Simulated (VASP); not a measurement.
Wanted: the native input for a VASP 6.6.1 run.

- Task: relaxation of cell and atoms
- Functional: BLYP
- Dispersion: D3
- Potentials or basis: VASP PAW PBE potentials, release 64 (Sn_d, S)
- Cutoff: 600 eV
- k mesh: 7 × 7 × 7
- Occupations: fermi-dirac, width 0.05 eV
- Spin: no spin polarisation
- Further INCAR settings: ALGO = Normal; EDIFF = 1e-06; IBRION = 2; EDIFFG = -0.02; NSW = 40; ISIF = 3

The structure of SnS lies in POSCAR:

```
SnS
1.0
    3.6631762100      0.0000000000      0.0000000000
    0.0000000000      3.6631762100      0.0000000000
    0.0000000000      0.0000000000      3.6631762100
Sn S
1 1
Direct
    0.0000000000      0.0000000000      0.0000000000
    0.5000000000      0.5000000000      0.5000000000
```

The cell was built by a generator and needn't be a form met in nature.

These files were run (other wordings do the same):

INCAR

```
SYSTEM = SnS
AGGAC = 1.0 ; AGGAX = 1.0
ALDAC = 0.0 ; ALDAX = 1.0
ALGO = Normal ; EDIFF = 1E-6
EDIFFG = -0.02 ; ENCUT = 600
GGA = B5 ; IBRION = 2
ISIF = 3 ; ISMEAR = -1
IVDW = 11 ; LASPH = .True.
LCHARG = .False. ; LREAL = .False.
LWAVE = .False. ; NELM = 80
NSW = 40 ; PREC = Accurate
SIGMA = 0.05 ; VDW_S6 = 1.0
VDW_S8 = 1.682 ; VDW_SR = 1.094
VDW_SR8 = 1.0
```

KPOINTS

```
k-points
0
Gamma
  7 7 7
  0 0 0
```

Potentials or basis: VASP PAW PBE potentials, release 64 (Sn_d, S).

Command:

```console
$ cat potpaw_PBE.64/Sn_d/POTCAR potpaw_PBE.64/S/POTCAR > POTCAR
$ mpirun -np 1 vasp_std > vasp.out
```

Results of the run:

* Relaxed volume: 23.74 Å³/atom
* Relaxed cell: a = 3.621 Å, b = 3.621 Å, c = 3.621 Å, α = 90.00°, β = 90.00°, γ = 90.00°
* Space group after relaxing (to 0.05 Å): Pm-3m (No. 221)
* Energy gained by relaxing: 4.0 meV/atom
* Ionic steps: 3
* Pressure after relaxing: 0.0 GPa
* Band gap on the k mesh: none (metal or under the smearing width)
* Dispersion energy per atom: -0.337 eV

Caveat: the PAW data sets were made with another functional, which shifts forces and pressure a little; pairwise dispersion overbinds metals, which lowers pressure and volume.

Run time: 41 s on 1 thread of Intel(R) Xeon(R) Platinum 8375C CPU @ 2.90GHz (Ice Lake) (shared host), peak memory 0.19 GiB.
